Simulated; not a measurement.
## P started on a F site in rocksalt LiF, 64 atoms, charge 0

Computed with DFT, PBEsol, PAW, plane waves.

Command:

```sh
dft run in.yaml --threads 7 --pin off --max-ram 13300MiB --runs-dir r --events-out ev --progress --plain
```

The input less its lattice and atoms:

```yaml
crystal:
  symmetry: { detect: false }
kpoints:
  mp_grid: { grid: [1, 1, 1], shift: [0.25, 0.25, 0.25] }
hamiltonian:
  xc: pbesol
scf:
  occupations: { method: fermi_dirac, width: 0.01 }
relax:
  f_tol: 0.03
  max_steps: 80
  escape_saddle: false
  adjacent_minimum: "off"
output:
  forces: true
  eigenvalues: true
  populations: true
```

Start:

```
F P Li
1.0
     8.01519    0.00000    0.00000
     0.00000    8.01519    0.00000
     0.00000    0.00000    8.01519
F P Li
31 1 32
Direct
  0.24630 0.00331 0.00137
  0.25976 0.00077 0.49830
  0.24787 0.49612 0.00054
  0.74910 0.99702 0.00027
  0.75054 0.99597 0.49714
  0.75071 0.50386 0.99844
  0.74782 0.49752 0.49834
  0.00030 0.24908 0.00590
  0.99960 0.25250 0.50343
  0.00057 0.74949 0.99530
  0.99867 0.75309 0.49785
  0.50119 0.25053 0.00083
  0.49868 0.25235 0.50016
  0.50594 0.74842 0.99973
  0.49594 0.74959 0.50072
  0.00345 0.00259 0.24759
  0.00012 0.99846 0.74978
  0.00157 0.49865 0.25032
  0.99615 0.49876 0.74937
  0.49993 0.00140 0.25057
  0.50367 0.99740 0.74913
  0.49908 0.50251 0.25046
  0.49914 0.50016 0.74965
  0.25596 0.25033 0.24954
  0.25060 0.24706 0.75069
  0.24950 0.74707 0.24774
  0.25035 0.75463 0.74897
  0.75030 0.25192 0.24864
  0.74838 0.24633 0.75158
  0.75225 0.75172 0.25154
  0.74665 0.74684 0.75521
  0.25248 0.50162 0.50041
  0.99960 0.99918 0.99936
  0.00067 0.00052 0.49714
  0.99863 0.49677 0.99554
  0.00046 0.50417 0.49752
  0.49715 0.99986 0.99886
  0.50021 0.00117 0.49774
  0.50489 0.50391 0.00298
  0.50211 0.49655 0.49932
  0.24956 0.24930 0.00034
  0.24830 0.24941 0.49810
  0.25384 0.74556 0.99419
  0.24879 0.75074 0.49732
  0.74293 0.25154 0.99586
  0.74853 0.25569 0.50069
  0.75434 0.74591 0.00612
  0.74910 0.74950 0.50327
  0.24715 0.00142 0.24998
  0.25118 0.00089 0.74649
  0.24763 0.49920 0.24963
  0.25034 0.49920 0.74641
  0.75029 0.00514 0.25052
  0.75073 0.00106 0.74834
  0.75126 0.49726 0.25095
  0.74542 0.49546 0.75242
  0.99943 0.24942 0.25104
  0.00310 0.25323 0.75217
  0.99999 0.75014 0.24811
  0.99731 0.75321 0.74650
  0.50411 0.25108 0.25040
  0.49907 0.24963 0.74709
  0.50331 0.74711 0.24738
  0.49741 0.75129 0.75110
```

Steps:

```tsv
step	energy less the first (eV)	largest force component (eV/Å)
start	0.000	3.183
1	-1.340	1.908
2	-2.384	0.290
3	-2.391	0.269
4	-2.416	0.051
5	-2.421	0.036
6	-2.423	0.035
7	-2.424	0.021
8	-2.427	0.035
9	-2.447	0.247
10	-2.483	0.190
11	-2.493	0.093
12	-2.497	0.035
13	-2.498	0.057
14	-2.508	0.243
15	-2.553	0.281
16	-2.572	0.187
17	-2.593	0.216
18	-2.609	0.063
19	-2.611	0.084
20	-2.614	0.008
```

A structure on the way, about -2.38 eV from the start:

```xyz
64
Lattice="8.0152 0.0000 0.0000 0.0000 8.0152 0.0000 0.0000 0.0000 8.0152" Properties=species:S:1:pos:R:3 pbc="T T T"
F     2.0046    8.0150    8.0111
F     1.9976    0.0006    4.0051
F     2.0061    4.0089    8.0140
F     6.0124    0.0017    8.0108
F     6.0135    8.0132    4.0055
F     6.0128    4.0052    8.0113
F     6.0141    4.0146    4.0072
F     8.0065    1.9951    7.9979
F     7.9544    1.9420    3.9868
F     8.0047    6.0222    8.0047
F     7.9366    6.0914    3.9924
F     4.0183    1.9927    0.0046
F     4.0917    1.9218    4.0134
F     4.0175    6.0211    0.0095
F     4.0690    6.0737    4.0187
F     7.9953    8.0135    1.9817
F     8.0135    0.0052    6.0098
F     7.8888    4.0076    1.8742
F     8.0022    4.0141    6.0226
F     4.0110    8.0112    1.9978
F     4.0256    0.0011    6.0250
F     4.0262    4.0013    1.9865
F     4.1352    4.0090    6.1354
F     1.9895    1.9174    1.9168
F     2.0187    1.9496    6.0637
F     1.9910    6.0697    1.9446
F     2.0155    6.0943    6.0928
F     6.0052    1.9916    1.9894
F     6.0245    1.9965    6.0146
F     6.0002    6.0193    1.9913
F     6.0205    6.0246    6.0208
P     2.0061    4.0064    4.0052
Li    8.0004    0.0010    7.9982
Li    7.9570    0.0053    3.9990
Li    7.9540    4.0098    7.9755
Li    7.7956    4.0325    3.8753
Li    4.0246    8.0144    0.0083
Li    4.0725    8.0087    4.0139
Li    4.0712    4.0019    0.0348
Li    4.2343    3.9841    4.1262
Li    2.0042    1.9425    8.0035
Li    2.0208    1.7793    3.9686
Li    2.0046    6.0727    0.0063
Li    1.9798    6.2377    4.0329
Li    6.0184    1.9896    8.0112
Li    6.0206    1.9415    4.0025
Li    6.0086    6.0286    8.0117
Li    6.0072    6.0697    4.0072
Li    1.9998    8.0075    1.9389
Li    2.0117    0.0094    6.0686
Li    1.8789    3.9770    1.7777
Li    2.1385    4.0417    6.2354
Li    6.0010    8.0111    1.9840
Li    6.0252    0.0013    6.0235
Li    5.9770    4.0111    1.9371
Li    6.0488    4.0104    6.0681
Li    7.9963    1.9829    1.9822
Li    0.0125    2.0125    5.9952
Li    7.9972    6.0299    1.9818
Li    0.0056    6.0078    6.0058
Li    4.0068    2.0029    2.0046
Li    4.0265    1.9865    6.0256
Li    3.9956    6.0063    2.0147
Li    4.0283    6.0294    6.0267
```

End:

```
F P Li
1.0
     8.01519    0.00000    0.00000
     0.00000    8.01519    0.00000
     0.00000    0.00000    8.01519
F P Li
31 1 32
Direct
  0.25032 0.99968 0.00480
  0.24979 0.00005 0.49993
  0.24801 0.50024 0.00720
  0.75145 0.00002 0.99827
  0.74492 0.00038 0.49939
  0.75416 0.50003 0.99555
  0.74253 0.49981 0.50172
  0.99986 0.25505 0.99388
  0.98367 0.23023 0.49471
  0.99959 0.74579 0.99259
  0.97783 0.76502 0.49275
  0.50366 0.25123 0.00480
  0.50809 0.24144 0.50112
  0.50292 0.74818 0.00333
  0.50667 0.75956 0.50130
  0.99606 0.99995 0.24240
  0.99982 0.00003 0.74988
  0.97953 0.50268 0.23249
  0.04905 0.50002 0.70071
  0.50003 0.00003 0.24969
  0.50733 0.00011 0.75365
  0.48991 0.50002 0.25981
  0.51721 0.49734 0.77020
  0.24842 0.24049 0.24305
  0.25697 0.23505 0.77189
  0.24859 0.75862 0.24163
  0.25500 0.76988 0.76603
  0.74639 0.25188 0.24679
  0.75713 0.25427 0.75013
  0.74492 0.74880 0.24607
  0.75582 0.74499 0.74986
  0.22442 0.50006 0.52532
  0.99949 0.00106 0.99639
  0.99053 0.99849 0.49538
  0.99750 0.50017 0.00415
  0.95883 0.52210 0.45996
  0.50243 0.99964 0.00233
  0.50598 0.00139 0.50104
  0.50826 0.50034 0.01131
  0.51484 0.49734 0.51811
  0.24959 0.23972 0.00685
  0.25187 0.22343 0.48869
  0.25065 0.75666 0.00072
  0.26097 0.77667 0.49787
  0.75277 0.24869 0.99808
  0.74898 0.24338 0.49906
  0.75163 0.75136 0.99695
  0.74287 0.76032 0.50014
  0.24867 0.99867 0.24373
  0.25433 0.00158 0.75918
  0.23160 0.50266 0.23488
  0.28972 0.47783 0.79089
  0.74738 0.00040 0.24729
  0.75332 0.99897 0.75023
  0.73840 0.49972 0.24146
  0.74553 0.49990 0.75223
  0.99758 0.24889 0.25279
  0.00958 0.24259 0.73740
  0.99823 0.75658 0.24560
  0.01232 0.75745 0.74013
  0.49765 0.24879 0.25290
  0.50413 0.24346 0.75150
  0.49680 0.75126 0.25209
  0.49688 0.75113 0.75212
```

The calculation finished and met its thresholds.

Time: 99 s of wall time on 7 threads of a Neoverse-V2 processor, on a host shared with other runs; peak host memory 1.1 GiB.

Problem. How much energy did the relaxation gain, and which atom moved most?

Solution. 2.61 eV in 20 steps, from a start with small random displacements; atom 19 (F) moved 0.58 Å, the median atom 0.08 Å (drift of the whole cell removed).

The run had no spin, and a state with a moment may lie lower. The one k point has no symmetry partners, which can distort the end along one axis.
